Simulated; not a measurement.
Cu Kα1 powder pattern (kinematic, no thermal factors).
```json
{"2θ (°)": "15.10", "relative intensity": "100"}
{"2θ (°)": "25.14", "relative intensity": "2"}
{"2θ (°)": "25.26", "relative intensity": "6"}
{"2θ (°)": "25.60", "relative intensity": "3"}
{"2θ (°)": "25.82", "relative intensity": "2"}
{"2θ (°)": "25.95", "relative intensity": "5"}
{"2θ (°)": "26.26", "relative intensity": "2"}
{"2θ (°)": "26.48", "relative intensity": "9"}
{"2θ (°)": "26.61", "relative intensity": "1"}
{"2θ (°)": "26.67", "relative intensity": "2"}
{"2θ (°)": "26.88", "relative intensity": "9"}
{"2θ (°)": "27.20", "relative intensity": "13"}
{"2θ (°)": "27.66", "relative intensity": "5"}
{"2θ (°)": "27.69", "relative intensity": "12"}
{"2θ (°)": "28.02", "relative intensity": "5"}
{"2θ (°)": "28.11", "relative intensity": "11"}
{"2θ (°)": "28.85", "relative intensity": "15"}
{"2θ (°)": "29.18", "relative intensity": "3"}
{"2θ (°)": "29.30", "relative intensity": "9"}
{"2θ (°)": "29.62", "relative intensity": "9"}
{"2θ (°)": "30.04", "relative intensity": "11"}
{"2θ (°)": "30.61", "relative intensity": "11"}
{"2θ (°)": "30.94", "relative intensity": "8"}
{"2θ (°)": "31.09", "relative intensity": "10"}
{"2θ (°)": "31.35", "relative intensity": "4"}
{"2θ (°)": "31.63", "relative intensity": "5"}
{"2θ (°)": "32.33", "relative intensity": "4"}
{"2θ (°)": "32.88", "relative intensity": "2"}
{"2θ (°)": "33.35", "relative intensity": "3"}
{"2θ (°)": "33.36", "relative intensity": "12"}
{"2θ (°)": "33.73", "relative intensity": "19"}
{"2θ (°)": "33.97", "relative intensity": "15"}
{"2θ (°)": "34.92", "relative intensity": "9"}
{"2θ (°)": "35.45", "relative intensity": "20"}
{"2θ (°)": "35.91", "relative intensity": "15"}
{"2θ (°)": "36.38", "relative intensity": "2"}
{"2θ (°)": "36.59", "relative intensity": "2"}
{"2θ (°)": "37.76", "relative intensity": "8"}
{"2θ (°)": "38.27", "relative intensity": "1"}
{"2θ (°)": "38.71", "relative intensity": "3"}
{"2θ (°)": "38.98", "relative intensity": "3"}
{"2θ (°)": "40.80", "relative intensity": "3"}
{"2θ (°)": "42.10", "relative intensity": "6"}
{"2θ (°)": "42.52", "relative intensity": "2"}
{"2θ (°)": "44.32", "relative intensity": "13"}
{"2θ (°)": "44.48", "relative intensity": "1"}
{"2θ (°)": "44.50", "relative intensity": "1"}
{"2θ (°)": "44.51", "relative intensity": "1"}
{"2θ (°)": "44.93", "relative intensity": "1"}
{"2θ (°)": "45.00", "relative intensity": "2"}
{"2θ (°)": "45.04", "relative intensity": "2"}
{"2θ (°)": "45.16", "relative intensity": "16"}
{"2θ (°)": "45.39", "relative intensity": "4"}
{"2θ (°)": "45.63", "relative intensity": "9"}
{"2θ (°)": "45.76", "relative intensity": "7"}
{"2θ (°)": "45.80", "relative intensity": "1"}
{"2θ (°)": "45.85", "relative intensity": "1"}
{"2θ (°)": "46.20", "relative intensity": "19"}
{"2θ (°)": "46.43", "relative intensity": "6"}
{"2θ (°)": "47.04", "relative intensity": "2"}
{"2θ (°)": "47.13", "relative intensity": "2"}
{"2θ (°)": "47.41", "relative intensity": "4"}
{"2θ (°)": "47.78", "relative intensity": "3"}
{"2θ (°)": "47.87", "relative intensity": "7"}
{"2θ (°)": "47.99", "relative intensity": "3"}
{"2θ (°)": "48.29", "relative intensity": "5"}
{"2θ (°)": "48.64", "relative intensity": "1"}
{"2θ (°)": "48.83", "relative intensity": "4"}
{"2θ (°)": "48.84", "relative intensity": "1"}
{"2θ (°)": "48.95", "relative intensity": "4"}
{"2θ (°)": "50.94", "relative intensity": "2"}
{"2θ (°)": "51.60", "relative intensity": "2"}
{"2θ (°)": "51.80", "relative intensity": "1"}
{"2θ (°)": "51.94", "relative intensity": "1"}
{"2θ (°)": "52.42", "relative intensity": "2"}
{"2θ (°)": "52.45", "relative intensity": "2"}
{"2θ (°)": "52.62", "relative intensity": "2"}
{"2θ (°)": "52.70", "relative intensity": "2"}
{"2θ (°)": "52.88", "relative intensity": "1"}
{"2θ (°)": "53.24", "relative intensity": "1"}
{"2θ (°)": "53.55", "relative intensity": "1"}
{"2θ (°)": "54.53", "relative intensity": "2"}
{"2θ (°)": "54.55", "relative intensity": "3"}
{"2θ (°)": "54.61", "relative intensity": "2"}
{"2θ (°)": "54.65", "relative intensity": "1"}
{"2θ (°)": "54.80", "relative intensity": "2"}
{"2θ (°)": "54.81", "relative intensity": "1"}
{"2θ (°)": "54.86", "relative intensity": "2"}
{"2θ (°)": "55.04", "relative intensity": "1"}
{"2θ (°)": "55.44", "relative intensity": "1"}
{"2θ (°)": "55.68", "relative intensity": "2"}
{"2θ (°)": "55.92", "relative intensity": "2"}
{"2θ (°)": "56.11", "relative intensity": "2"}
{"2θ (°)": "56.14", "relative intensity": "1"}
{"2θ (°)": "56.33", "relative intensity": "2"}
{"2θ (°)": "56.52", "relative intensity": "1"}
{"2θ (°)": "57.64", "relative intensity": "1"}
{"2θ (°)": "57.77", "relative intensity": "2"}
{"2θ (°)": "58.71", "relative intensity": "3"}
{"2θ (°)": "59.58", "relative intensity": "3"}
{"2θ (°)": "60.15", "relative intensity": "1"}
{"2θ (°)": "60.20", "relative intensity": "1"}
{"2θ (°)": "60.78", "relative intensity": "2"}
{"2θ (°)": "61.50", "relative intensity": "1"}
{"2θ (°)": "63.42", "relative intensity": "8"}
{"2θ (°)": "63.73", "relative intensity": "2"}
{"2θ (°)": "64.95", "relative intensity": "2"}
{"2θ (°)": "66.52", "relative intensity": "1"}
{"2θ (°)": "67.02", "relative intensity": "1"}
{"2θ (°)": "67.16", "relative intensity": "1"}
{"2θ (°)": "67.32", "relative intensity": "2"}
{"2θ (°)": "67.44", "relative intensity": "2"}
{"2θ (°)": "67.73", "relative intensity": "2"}
{"2θ (°)": "68.66", "relative intensity": "2"}
{"2θ (°)": "70.06", "relative intensity": "1"}
{"2θ (°)": "70.47", "relative intensity": "2"}
{"2θ (°)": "70.62", "relative intensity": "1"}
{"2θ (°)": "70.74", "relative intensity": "1"}
{"2θ (°)": "70.92", "relative intensity": "1"}
{"2θ (°)": "71.53", "relative intensity": "1"}
{"2θ (°)": "72.97", "relative intensity": "1"}
{"2θ (°)": "73.34", "relative intensity": "1"}
{"2θ (°)": "73.66", "relative intensity": "1"}
{"2θ (°)": "77.40", "relative intensity": "2"}
{"2θ (°)": "77.85", "relative intensity": "1"}
{"2θ (°)": "78.26", "relative intensity": "2"}
{"2θ (°)": "80.48", "relative intensity": "2"}
{"2θ (°)": "80.75", "relative intensity": "2"}
{"2θ (°)": "80.91", "relative intensity": "3"}
{"2θ (°)": "81.53", "relative intensity": "3"}
{"2θ (°)": "81.80", "relative intensity": "3"}
{"2θ (°)": "82.15", "relative intensity": "3"}
{"2θ (°)": "83.69", "relative intensity": "1"}
{"2θ (°)": "85.12", "relative intensity": "1"}
{"2θ (°)": "85.47", "relative intensity": "3"}
{"2θ (°)": "86.54", "relative intensity": "1"}
{"2θ (°)": "89.14", "relative intensity": "1"}
{"2θ (°)": "89.58", "relative intensity": "1"}
```

The pattern is computed from a structure relaxed with the program, DFT PBE+D3(BJ), scalar-relativistic, plane waves, PAW. No spin polarisation. Its elements are Cl, Ge.

Question: Give the structure.

Answer: GeCl2.
Space group P1 (No. 1). a = 3.927 Å, b = 4.017 Å, c = 23.546 Å, α = 85.62°, β = 85.48°, γ = 61.90°
```tsv
atom	site	symmetry	x	y	z
Ge	1a	1	0.8905	0.8088	0.0001
Ge	1a	1	0.0544	0.9562	0.4999
Ge	1a	1	0.4704	0.0080	0.7500
Ge	1a	1	0.4869	0.3625	0.2500
Cl	1a	1	0.3179	0.0732	0.9374
Cl	1a	1	0.4820	0.2202	0.4371
Cl	1a	1	0.7738	0.4895	0.5627
Cl	1a	1	0.6097	0.3422	0.0629
Cl	1a	1	0.7096	0.4372	0.8128
Cl	1a	1	0.8730	0.5890	0.3127
Cl	1a	1	0.0841	0.7806	0.6872
Cl	1a	1	0.2476	0.9325	0.1872
```

A pattern alone doesn't exclude other cells with like lines; this is the one computed.

The cell was found from a structure generator's guess, not taken from experiment.

Wall times with 12 atoms in the input, where recorded: PBE+D3(BJ) cell relaxation, 1.7 min; PBE+D3(BJ) single point, 2.9 min. They ran on one thread of AMD EPYC 9R45 (Zen 5). Launch command: `dft run input.yaml --threads 1 --pin off --max-ram 2048MiB --backend cpu --events-out ev --progress --plain --runs-dir out`. This isn't a like-for-like benchmark. The hosts were shared, so the times are rough. The program was a development build.
